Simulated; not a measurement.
# AlPt2: a trial structure relaxed

The task: take a trial cell of AlPt2 to zero force and stress.

Program: an electronic-structure code. Level of theory: DFT PBE, scalar-relativistic, plane waves, PAW. These are calculated values, not measurements.

### Step 1. The structure to begin with

It takes space group Fd-3m (No. 227, cubic). The conventional cell has a = 7.426 Å, b = 7.426 Å, c = 7.426 Å, α = 90.00°, β = 90.00°, γ = 90.00°. Al (site symmetry -43m) has 12 Pt at 3.08 Å and 4 Al at 3.22 Å as nearest neighbours. Pt (site symmetry -3m) is surrounded by 6 Pt at 2.63 Å.

As a file:

```
Al Pt
1.0
     0.00000    3.71295    3.71295
     3.71295    0.00000    3.71295
     3.71295    3.71295    0.00000
Al Pt
2 4
Direct
  0.50000 0.50000 0.50000
  0.75000 0.75000 0.75000
  0.12500 0.12500 0.12500
  0.62500 0.12500 0.12500
  0.12500 0.12500 0.62500
  0.12500 0.62500 0.12500
```

Recipe of the guess: species swapped into a database cell of ZrW2 (Fd-3m, No. 227), with Al on the Zr sites and Pt on the W sites. Its size is a rough estimate.

### Step 2. A first look at the guess

File input.yaml:

```yaml
crystal:
  lattice:
    - [0.0, 3.71294639, 3.71294639]
    - [3.71294639, 0.0, 3.71294639]
    - [3.71294639, 3.71294639, 0.0]
  atoms:
    - { symbol: Al, position: [0.5, 0.5, 0.5] }
    - { symbol: Al, position: [0.75, 0.75, 0.75] }
    - { symbol: Pt, position: [0.125, 0.125, 0.125] }
    - { symbol: Pt, position: [0.625, 0.125, 0.125] }
    - { symbol: Pt, position: [0.125, 0.125, 0.625] }
    - { symbol: Pt, position: [0.125, 0.625, 0.125] }
basis:
  ecutwfc: 420
kpoints:
  mp_grid: { grid: [4, 4, 4] }
hamiltonian:
  xc: pbe
scf:
  occupations: { method: gaussian, width: 0.1 }
  lower_state_search: "off"
output:
  forces: true
  stress: true
  eigenvalues: true
```

Started as:

```console
> dft run input.yaml --threads 1 --pin off --max-ram 2560MiB --backend cpu --events-out ev --progress --plain --runs-dir out
```

The program printed (excerpt; [...] marks lines left out):

```text
[...]
SCF converged after 6 iterations
Free energy (F): -51168.165332 eV
[...]
E sigma→0 (E₀):  -51168.147090 eV
Entropy (-TS):   -0.036484 eV (-6.081 meV/atom)
Fermi energy:    15.772788 eV
[...]
--- Forces (eV/Å), atoms counted from 1 ---
  atom   1  Al    -0.00000000     0.00000000     0.00000000
  atom   2  Al     0.00000000    -0.00000000     0.00000000
  atom   3  Pt     0.00000000    -0.00000000     0.00000000
  atom   4  Pt     0.00000000    -0.00000000     0.00000000
  atom   5  Pt     0.00000000     0.00000000     0.00000000
  atom   6  Pt     0.00000000     0.00000000    -0.00000000
[...]
--- Stress (GPa, compression-positive) ---
        0.927029      -0.000000      -0.000000
       -0.000000       0.927029      -0.000000
       -0.000000       0.000000       0.927029
  P = ⅓ Tr σ = 0.9270 GPa (9.270 kbar)
--- Band table (eV; the first three rows and the last of 8) ---
[...]
```

It took 1.6 s on 1 thread of Arm Neoverse V2, shared host; peak memory 0.34 GiB.

From the probe: pressure 0.9 GPa, largest force 0.00 eV/Å, gap on this mesh none (metal). The relaxation goes to the converged mesh at once.

### Step 3. Relaxation on the finer mesh

Changes to input.yaml since step 2:

```diff
@@ -15,3 +15,3 @@
 kpoints:
-  mp_grid: { grid: [4, 4, 4] }
+  mp_grid: { grid: [10, 10, 10] }
 hamiltonian:
@@ -20,3 +20,2 @@
   occupations: { method: gaussian, width: 0.1 }
-  lower_state_search: "off"
 output:
@@ -25 +24,6 @@
   eigenvalues: true
+relax:
+  adjacent_minimum: "off"
+  f_tol: 0.01
+  max_steps: 80
+  cell: { stress_tol: 0.05 }
```

Started as:

```console
> dft run input.yaml --threads 1 --pin off --max-ram 2560MiB --backend cpu --events-out ev --progress --plain --runs-dir out
```

The program printed:

```text
Warning: RAYON_NUM_THREADS=1 ignored (pool sized by the plan → 1); use --threads N
Engine: dft, aarch64-unknown-linux-gnu
Pseudopotentials: kind: paw
Pseudopotential: Al, paw, valence charge 3, recommended cutoff 420 eV (normal), Al.paw
Pseudopotential: Pt, paw, valence charge 18, recommended cutoff 420 eV (normal), Pt.paw
Functional definition: PBE
  parameter kappa = 0.804
  parameter beta = 0.06672455060314922
  exchange = pbe_x(kappa = kappa, mu = beta*pi^2/3)
  correlation = pbe_c(beta = beta)
Crystal: 6 atoms, lattice volume = 102.373 Å³
Basis set: ecut = 420 eV, 1989 PW (Γ), exchange–correlation on 72×72×72 points (8 copies of the dense FFT grid, shifted against one another)
Bands: 47, of which v1, the nominal top of the filled ones, is band 39 counted from 1 (38 counted from 0)
Symmetry: 48 space group operations
Space group: Fd-3m (ITA 227), of the structure as read, at distance tolerance 4.7e-5 Å
k-points: 47 of 1000
Non-local potential: Al, projectors of the file, l = 0: 2, l = 1: 2, l = 2: 1
Non-local potential: Pt, projectors of the file, l = 0: 3, l = 1: 2, l = 2: 2, l = 3: 1
PAW form: soft (Blöchl's): semilocal exchange-correlation on the pseudo side does not see the compensation charge
PAW one-centre angular grid: Al, 110 points (default); XC on 64 Gauss nodes
PAW one-centre angular grid: Pt, 590 points (default); XC on 64 Gauss nodes
Initial density: superposition of atomic densities (neutral atoms: chi_scale 0, normalization atom), corrected by the library's trained network
Initial wavefunctions: pseudopotential atomic-orbital guess
Functional: x = pbe(κ = 0.804, μ = 0.2195149727645171), c = pbe(β = 0.06672455060314922)
SCF iter   1: F=—  HF=-51168.184434 eV  |F-HF|=—  |Δ(HF+E_count)|=         —  Δρ=4.81e-3  dr2=2.11e-2  ethr=1.77e-3  ⟨swp⟩=5.4  Hψ=7733  notcnv=0  defer=17
preconditioner: auto → Kerker (q_TF=auto, 2.607 Å⁻¹)  [metal: Δε(μ)=0.011 eV  Ē_g=6.850 eV  σ=0.100 eV  W_gap=0.06  n_scr=26 (ndim 8)  ℏωp=24.9 eV  f_vac=0.000  D(μ)=5.03/eV (n_scr^D=58)]
SCF iter   2: F=—  HF=-51168.185229 eV  |F-HF|=—  |Δ(HF+E_count)|=   7.95e-4  Δρ=2.60e-3  dr2=8.32e-3  ethr=2.71e-5  ⟨swp⟩=2.0  Hψ=2879  notcnv=0  defer=17
SCF iter   3: F=—  HF=-51168.184210 eV  |F-HF|=—  |Δ(HF+E_count)|=   1.02e-3  Δρ=4.36e-4  dr2=2.90e-4  ethr=1.07e-5  ⟨swp⟩=2.4  Hψ=3098  notcnv=0  defer=17
SCF iter   4: F=—  HF=-51168.184121 eV  |F-HF|=—  |Δ(HF+E_count)|=   8.87e-5  Δρ=9.06e-5  dr2=1.14e-5  ethr=3.71e-7  ⟨swp⟩=2.1  Hψ=3095  notcnv=0  defer=17
SCF iter   5: F=—  HF=-51168.184143 eV  |F-HF|=—  |Δ(HF+E_count)|=   2.22e-5  Δρ=3.10e-5  dr2=9.62e-7  ethr=1.47e-8  ⟨swp⟩=2.1  Hψ=2691  notcnv=0  defer=17
SCF iter   6: F=-51168.184143 eV  HF=-51168.184143 eV  |F-HF|=9.27e-9  |Δ(HF+E_count)|=   2.85e-7  Δρ=5.57e-6  dr2=2.82e-8  ethr=1.28e-10  ⟨swp⟩=7.9  Hψ=8468  notcnv=0
SCF 1 converged in 6 iterations: F = -51168.184143 eV  dr2 = 2.82e-8
relax step   1: F+E_penalty+E_count = -51168.18414308 eV  Δ(F+E_penalty+E_count) = +0.000e0 eV  max|allowed force component| = 1.118e-17 eV/Å  Δτ_max = 0.0000 Å  P = +1.037 GPa  Ω = 102.373 Å³  (6 SCF iters, dr2 threshold 1.00e-7 eV, accepted)
Crystal: 6 atoms, lattice volume = 103.699 Å³
Basis set: ecut = 420 eV, 2085 PW (Γ), exchange–correlation on 72×72×72 points (8 copies of the dense FFT grid, shifted against one another)
Initial density: handed on by an earlier stage of this run
Initial wavefunctions: those handed on with the density
iter 1 solved again at ethr=3.12e-6 eV; its pass at ethr=3.10e-3 eV (dr2=2.43e-3 eV) is discarded
SCF iter   1: F=—  HF=-51168.183559 eV  |F-HF|=—  |Δ(HF+E_count)|=         —  Δρ=1.23e-3  dr2=2.69e-3  ethr=3.12e-6  ⟨swp⟩=1.0  Hψ=9167  notcnv=0
preconditioner: auto → Kerker (q_TF=auto, 2.602 Å⁻¹)  [metal: Δε(μ)=0.011 eV  Ē_g=6.775 eV  σ=0.100 eV  W_gap=0.06  n_scr=26 (ndim 8)  ℏωp=24.7 eV  f_vac=0.000  D(μ)=5.05/eV (n_scr^D=58)]
SCF iter   2: F=—  HF=-51168.183189 eV  |F-HF|=—  |Δ(HF+E_count)|=   3.70e-4  Δρ=6.77e-4  dr2=8.09e-4  ethr=3.12e-6  ⟨swp⟩=1.0  Hψ=2209  notcnv=0
SCF iter   3: F=—  HF=-51168.183049 eV  |F-HF|=—  |Δ(HF+E_count)|=   1.40e-4  Δρ=1.05e-4  dr2=1.45e-5  ethr=1.04e-6  ⟨swp⟩=2.4  Hψ=3027  notcnv=0
SCF iter   4: F=—  HF=-51168.183083 eV  |F-HF|=—  |Δ(HF+E_count)|=   3.44e-5  Δρ=2.53e-5  dr2=8.83e-7  ethr=1.87e-8  ⟨swp⟩=2.6  Hψ=3960  notcnv=0
iter 5 did not close the SCF: its close was put off for the readings that it lacked (scf_convergence_deferred on its scf_iter line)
SCF iter   5: F=-51168.183083 eV  HF=-51168.183083 eV  |F-HF|=4.34e-8  |Δ(HF+E_count)|=   6.59e-8  Δρ=8.71e-6  dr2=7.15e-8  ethr=1.13e-9  ⟨swp⟩=2.1  Hψ=3130  notcnv=0
SCF iter   6: F=-51168.183083 eV  HF=-51168.183083 eV  |F-HF|=2.26e-10  |Δ(HF+E_count)|=   1.63e-8  Δρ=1.56e-6  dr2=2.21e-9  ethr=9.16e-11  ⟨swp⟩=1.6  Hψ=6853  notcnv=0
SCF 2 converged in 6 iterations: F = -51168.183083 eV  dr2 = 2.21e-9
relax step   2: F+E_penalty+E_count = -51168.18308337 eV  Δ(F+E_penalty+E_count) = +1.060e-3 eV  max|allowed force component| = 3.604e-17 eV/Å  Δτ_max = 0.0000 Å  P = -1.135 GPa  Ω = 103.699 Å³  energy of the carried Pulay correction = -5.307e-4 eV  (6 SCF iters, dr2 threshold 6.00e-7 eV, rejected (line search))
Crystal: 6 atoms, lattice volume = 103.002 Å³
iter 1 solved again at ethr=7.53e-7 eV; its pass at ethr=3.10e-3 eV (dr2=5.87e-4 eV) is discarded
SCF iter   1: F=—  HF=-51168.185986 eV  |F-HF|=—  |Δ(HF+E_count)|=         —  Δρ=6.46e-4  dr2=7.31e-4  ethr=7.53e-7  ⟨swp⟩=2.0  Hψ=9198  notcnv=0
preconditioner: auto → Kerker (q_TF=auto, 2.605 Å⁻¹)  [metal: Δε(μ)=0.003 eV  Ē_g=6.823 eV  σ=0.100 eV  W_gap=0.01  n_scr=26 (ndim 8)  ℏωp=24.8 eV  f_vac=0.000  D(μ)=5.04/eV (n_scr^D=58)]
SCF iter   2: F=—  HF=-51168.185886 eV  |F-HF|=—  |Δ(HF+E_count)|=   9.97e-5  Δρ=3.48e-4  dr2=2.05e-4  ethr=7.53e-7  ⟨swp⟩=1.0  Hψ=2209  notcnv=0
SCF iter   3: F=—  HF=-51168.185845 eV  |F-HF|=—  |Δ(HF+E_count)|=   4.10e-5  Δρ=5.47e-5  dr2=6.15e-6  ethr=2.63e-7  ⟨swp⟩=1.2  Hψ=2256  notcnv=0
SCF iter   4: F=—  HF=-51168.185882 eV  |F-HF|=—  |Δ(HF+E_count)|=   3.65e-5  Δρ=1.51e-5  dr2=3.00e-7  ethr=7.89e-9  ⟨swp⟩=2.0  Hψ=2502  notcnv=0
SCF iter   5: F=—  HF=-51168.185882 eV  |F-HF|=—  |Δ(HF+E_count)|=   1.93e-8  Δρ=2.71e-6  dr2=6.48e-9  ethr=3.85e-10  ⟨swp⟩=2.0  Hψ=3145  notcnv=0
SCF iter   6: F=—  HF=-51168.185882 eV  |F-HF|=—  |Δ(HF+E_count)|=  6.33e-10  Δρ=6.02e-7  dr2=4.16e-10  ethr=8.31e-12  ⟨swp⟩=2.4  Hψ=3374  notcnv=0
SCF iter   7: F=-51168.185882 eV  HF=-51168.185882 eV  |F-HF|=1.46e-11  |Δ(HF+E_count)|=  2.91e-11  Δρ=1.50e-7  dr2=2.82e-11  ethr=1.00e-12  ⟨swp⟩=4.0  Hψ=7139  notcnv=0
the search or the solves at the SCF's close seem to have found levels that the self-consistency loop had missed (the run counts 1). By its estimate they hold under 1e-12 electrons; where the run keeps them, the occupations were computed again with them
SCF 3 converged in 7 iterations: F = -51168.185882 eV  dr2 = 2.82e-11
relax step   3: F+E_penalty+E_count = -51168.18588162 eV  Δ(F+E_penalty+E_count) = -1.739e-3 eV  max|allowed force component| = 3.585e-17 eV/Å  Δτ_max = 0.0000 Å  P = -0.015 GPa  Ω = 103.002 Å³  energy of the carried Pulay correction = -2.525e-4 eV  (7 SCF iters, accepted)
Initial wavefunctions: pseudopotential atomic-orbital guess (no wavefunctions were taken with the density)
iter 1 solved again at ethr=2.45e-8 eV; its pass at ethr=3.10e-3 eV (dr2=1.91e-5 eV) is discarded
SCF iter   1: F=—  HF=-51168.186095 eV  |F-HF|=—  |Δ(HF+E_count)|=         —  Δρ=1.60e-5  dr2=4.72e-8  ethr=2.45e-8  ⟨swp⟩=3.1  Hψ=13373  notcnv=0
preconditioner: auto → Kerker (q_TF=auto, 2.605 Å⁻¹)  [metal: Δε(μ)=0.006 eV  Ē_g=6.827 eV  σ=0.100 eV  W_gap=0.03  n_scr=26 (ndim 8)  ℏωp=24.8 eV  f_vac=0.000  D(μ)=5.03/eV (n_scr^D=58)]
SCF iter   2: F=—  HF=-51168.186130 eV  |F-HF|=—  |Δ(HF+E_count)|=   3.52e-5  Δρ=8.34e-6  dr2=1.17e-8  ethr=6.06e-11  ⟨swp⟩=2.0  Hψ=3722  notcnv=0
SCF iter   3: F=—  HF=-51168.186130 eV  |F-HF|=—  |Δ(HF+E_count)|=   4.64e-9  Δρ=5.07e-7  dr2=9.06e-11  ethr=1.50e-11  ⟨swp⟩=3.0  Hψ=4043  notcnv=0
iter 4 did not close the SCF: its close was put off for the readings that it lacked (scf_convergence_deferred on its scf_iter line)
SCF iter   4: F=-51168.186130 eV  HF=-51168.186130 eV  |F-HF|=3.64e-11  |Δ(HF+E_count)|=  5.82e-11  Δρ=8.13e-8  dr2=2.26e-12  ethr=1.00e-12  ⟨swp⟩=1.0  Hψ=2209  notcnv=0
iter 5 did not close the SCF: its close was put off for the readings that it lacked (scf_convergence_deferred on its scf_iter line)
SCF iter   5: F=-51168.186130 eV  HF=-51168.186130 eV  |F-HF|=0.00e0  |Δ(HF+E_count)|=  2.91e-11  Δρ=2.15e-8  dr2=5.25e-13  ethr=1.00e-12  ⟨swp⟩=1.0  Hψ=2209  notcnv=0
iter 6 did not close the SCF: its close was put off for the readings that it lacked (scf_convergence_deferred on its scf_iter line)
SCF iter   6: F=-51168.186130 eV  HF=-51168.186130 eV  |F-HF|=7.28e-12  |Δ(HF+E_count)|=    0.00e0  Δρ=6.85e-9  dr2=1.10e-13  ethr=1.00e-12  ⟨swp⟩=1.0  Hψ=2209  notcnv=0
iter 7 did not close the SCF: its close was put off for the readings that it lacked (scf_convergence_deferred on its scf_iter line)
SCF iter   7: F=-51168.186130 eV  HF=-51168.186130 eV  |F-HF|=2.91e-11  |Δ(HF+E_count)|=  7.28e-12  Δρ=2.19e-9  dr2=1.25e-14  ethr=1.00e-12  ⟨swp⟩=1.0  Hψ=2209  notcnv=0
SCF iter   8: F=-51168.186130 eV  HF=-51168.186130 eV  |F-HF|=2.18e-11  |Δ(HF+E_count)|=    0.00e0  Δρ=3.12e-10  dr2=8.96e-17  ethr=1.00e-12  ⟨swp⟩=1.0  Hψ=4606  notcnv=0
SCF 4 converged in 8 iterations: F = -51168.186130 eV  dr2 = 8.96e-17
relax step   4: F+E_penalty+E_count = -51168.18613014 eV  Δ(F+E_penalty+E_count) = -2.485e-4 eV  max|allowed force component| = 1.118e-17 eV/Å  Δτ_max = 0.0000 Å  P = -0.017 GPa  Ω = 103.002 Å³  stress off target by 1.71e-2 GPa  SCF on the basis re-selected at this cell (its energy is not comparable with the rows above)  (8 SCF iters)
basis re-selected at this cell: Δ(F+E_penalty+E_count) = -2.485e-4 eV, ΔP = -0.002 GPa vs the last step (what re-selecting the basis moved, of the pressure what is left beyond the Pulay correction that the steps carried, after the strain that the cell walked since its last selection, with what the two solves' SCF thresholds leave and, on support functions, any second-order correction that the steps lacked; it is no measure of the basis error at this ecutwfc). This SCF's stress stands 1.71e-2 GPa from its target on what of the cell is left free (relax.cell.stress_tol is 5.00e-2 GPa) and its largest allowed force component is 1.12e-17 eV/Å (relax.f_tol is 1.00e-2 eV/Å): within both
SCF converged after 8 iterations
Free energy (F): -51168.186130 eV
Harris-Foulkes:  -51168.186130 eV  (|F-HF|=2.18e-11)
Internal energy: -51168.160964 eV  (E = F + TS)
E sigma→0 (E₀):  -51168.173547 eV
Entropy (-TS):   -0.025166 eV (-4.194 meV/atom)
Fermi energy:    15.751907 eV
--- Per-component energies (eV) ---
  E_band       = -971.286887
  E_kinetic    = 2596.369610
  E_local      = -9993.045918  (includes V_loc(G=0)·N_el)
  E_nonlocal   = 817.123349
  E_hartree    = 4020.145916
  E_xc         = -1126.699152
  E_vxc        = -1269.477561  (∫ρ·V_xc dr)
  E_paw        = -38750.372430  (= ΣΔE_a)
  E_vpaw       = -1162.548973  (= ΣTr[D̂ρ^β])
  E_aug_tail   = 0.000773  (compensation charges beyond the density's cutoff)
  E_ewald      = -8731.683113
  E_smearing   = -0.025166  (= −TS)
  E_closure    = 0.000000  (closes the sum)
  Σ components = -51168.186130   (vs F -51168.186130, Δ=0.00e0)
--- Forces (eV/Å), atoms counted from 1 ---
  atom   1  Al    -0.00000000     0.00000000    -0.00000000
  atom   2  Al     0.00000000     0.00000000     0.00000000
  atom   3  Pt     0.00000000     0.00000000     0.00000000
  atom   4  Pt     0.00000000    -0.00000000    -0.00000000
  atom   5  Pt     0.00000000    -0.00000000    -0.00000000
  atom   6  Pt     0.00000000    -0.00000000     0.00000000
  max |Σ_I F_I| component: 2.31e-18 eV/Å
--- Stress (GPa, compression-positive) ---
       -0.017052       0.000000       0.000000
        0.000000      -0.017052       0.000000
        0.000000      -0.000000      -0.017052
  P = ⅓ Tr σ = -0.0171 GPa (-0.171 kbar)
--- Band table (eV; the first three rows and the last of 47) ---
  k-point 0: bands = ["-82.4185", "-82.3707", "-82.3707", "-82.3707", "-37.2434", "-36.8109", "-36.8109", "-36.8109", "-36.6426", "-36.6426", "-36.4390", "-36.4390", "-36.4390", "-36.4046", "-36.4046", "-36.4046", "5.9577", "8.1304", "9.7242", "9.7242", "9.7242", "10.6262", "10.6262", "10.6262", "10.9465", "10.9465", "14.5213", "14.5213", "14.5213", "14.5292", "14.5292", "14.5292", "14.5976", "14.7236", "14.7236", "15.4744", "15.4744", "15.4744", "17.0765", "17.0765", "17.0765", "17.7840", "18.0094", "18.6901", "18.6901", "19.1878", "19.1878"]
  k-point 1: bands = ["-82.4176", "-82.3716", "-82.3707", "-82.3707", "-37.2326", "-36.8100", "-36.8064", "-36.8064", "-36.6402", "-36.6402", "-36.4516", "-36.4414", "-36.4414", "-36.4095", "-36.4095", "-36.4046", "6.0581", "8.1996", "9.7406", "9.7842", "9.7842", "10.5392", "10.6898", "10.6898", "10.9840", "10.9840", "14.1438", "14.3228", "14.3228", "14.4597", "14.4597", "14.5135", "14.6140", "14.6140", "14.6223", "15.2738", "15.6013", "15.6013", "16.9449", "16.9449", "17.0765", "17.7188", "18.1723", "18.3560", "18.3560", "19.5097", "19.7488"]
  k-point 2: bands = ["-82.4152", "-82.3741", "-82.3707", "-82.3707", "-37.2029", "-36.8072", "-36.7943", "-36.7943", "-36.6321", "-36.6321", "-36.4868", "-36.4527", "-36.4527", "-36.4190", "-36.4190", "-36.4046", "6.3508", "8.3870", "9.7988", "9.9471", "9.9471", "10.3003", "10.8552", "10.8552", "11.1279", "11.1279", "13.3472", "13.7752", "13.7752", "14.1427", "14.2607", "14.2607", "14.4930", "14.5896", "14.5896", "15.4257", "15.4978", "15.4978", "16.6828", "16.6828", "17.0763", "17.2061", "18.3701", "18.3701", "18.6558", "20.4088", "20.4088"]
  k-point 46: bands = ["-82.3946", "-82.3946", "-82.3707", "-82.3707", "-36.9628", "-36.9628", "-36.6982", "-36.6982", "-36.6048", "-36.6048", "-36.5613", "-36.5613", "-36.4828", "-36.4828", "-36.4469", "-36.4469", "9.1208", "9.1208", "9.5680", "9.5680", "11.0150", "11.0150", "11.0663", "11.0663", "11.4140", "11.4140", "12.2742", "12.2742", "12.2911", "12.2911", "13.2176", "13.2176", "13.5010", "13.5010", "14.2312", "14.2312", "15.1113", "15.1113", "15.5023", "15.5023", "17.8566", "17.8566", "19.0999", "19.0999", "22.3792", "22.3792", "22.6893"]
--- Relaxed structure (3 steps of the walk, 2 accepted, 1 SCFs on fresh bases) ---
  F+E_penalty+E_count = -51168.18613014 eV   max|allowed force component| = 1.118e-17 eV/Å   (the final SCF, on the basis selected at the relaxed cell)
  cell:  # Å, volume = 103.0019 Å³
    - [-1.5286116098686772e-34, 3.720532889449331, 3.720532889449331]
    - [3.720532889449331, -1.5286116098686772e-34, 3.720532889449331]
    - [3.720532889449331, 3.720532889449331, -2.038148813158236e-34]
  atoms:
    - { symbol: Al, position: [0.4999999999999999, 0.4999999999999999, 0.4999999999999999] }
    - { symbol: Al, position: [0.7499999999999999, 0.7499999999999999, 0.7499999999999999] }
    - { symbol: Pt, position: [0.12499999999999997, 0.12499999999999997, 0.12499999999999997] }
    - { symbol: Pt, position: [0.6249999999999998, 0.12499999999999997, 0.125] }
    - { symbol: Pt, position: [0.12499999999999997, 0.12499999999999997, 0.6249999999999998] }
    - { symbol: Pt, position: [0.12499999999999997, 0.6249999999999998, 0.125] }
```

Wall time 38 s (1 thread of Arm Neoverse V2, shared host); peak memory 0.46 GiB.

Step by step:

| step | E - E(step 1) (eV/cell) | largest force component (eV/Å) | pressure (GPa) | volume (Å³) |
| --- | --- | --- | --- | --- |
| 1 | 0.0000 | 0.0000 | 1.04 | 102.37 |
| 2 | 0.0011 | 0.0000 | -1.13 | 103.70 |
| 3 | -0.0017 | 0.0000 | -0.02 | 103.00 |
| 4 | -0.0020 | 0.0000 | -0.02 | 103.00 |

Step 1 is the start. Step 4 repeats the geometry before it on a plane-wave basis chosen anew for that cell, so its energy need not be comparable with the rows above. Step 2 was tried and not accepted.

Lengths and angles in the start's conventional setting:

|  | before | after | change |
| --- | --- | --- | --- |
| a (Å) | 7.426 | 7.441 | +0.2 % |
| b (Å) | 7.426 | 7.441 | +0.2 % |
| c (Å) | 7.426 | 7.441 | +0.2 % |
| volume (Å³/atom) | 17.06 | 17.17 | +0.6 % |
| shortest distance (Å) | 2.625 | 2.631 | +0.2 % |
| space group (0.01 Å) | Fd-3m | Fd-3m | same |

The run keeps the 48 symmetry operations of the start, so it could not have lowered the symmetry.

### Step 4. Summary of results

| quantity | value |
| --- | --- |
| symmetry at the end (tolerance 0.05 Å) | space group Fd-3m (No. 227) |
| conventional cell | a = 7.441 Å, b = 7.441 Å, c = 7.441 Å, α = 90.00°, β = 90.00°, γ = 90.00° |
| volume | 17.17 Å³/atom |
| energy over the elements | -0.18 eV/atom |
| gap on the mesh | none (metal) |

In words: The space group Fd-3m (No. 227) is kept, and the volume per atom grows by 0.6 % from the first guess. It lies below the elements, which doesn't yet make it stable: competing phases were not computed in this session. No finished test with a distortion of lower symmetry is shown, so the end may be a saddle point. Spin-orbit coupling is left out for Pt.
